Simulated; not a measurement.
## Au, dhcp: geometry optimisation

Theory: DFT, PBEsol, plane waves (420 eV) with PAW, scalar-relativistic. The PAW files were generated under PBE, with cores re-solved for the functional.

k-point mesh 13×13×4, Fermi-Dirac smearing 0.1 eV, no spin polarisation. Cell and atoms relax.

Starting structure:

```yaml
crystal:
  lattice:
    - [2.88375, 0.00000, 0.00000]
    - [-1.44187, 2.49740, 0.00000]
    - [0.00000, 0.00000, 9.41832]
  atoms:
    - { symbol: Au, position: [0.00000, 0.00000, 0.00000] }
    - { symbol: Au, position: [0.00000, 0.00000, 0.50000] }
    - { symbol: Au, position: [0.33333, 0.66667, 0.25000] }
    - { symbol: Au, position: [0.66667, 0.33333, 0.75000] }
```

Task: What cell does the relaxation end in?

Result: P6_3/mmc with a = 2.868 Å, c = 9.554 Å (c/a = 3.331); 17.02 Å³ per atom against 16.96 at the start (0.4 %).

Task: How much energy does the relaxation gain?

Result: 1.6 meV per atom.

Timing: the PBEsol relaxation behind this (4 atoms in its input) took 18 s of wall time on 2 threads of Intel Xeon Platinum 8259CL (Skylake/Cascade Lake). The host was shared, and the program was a development build.
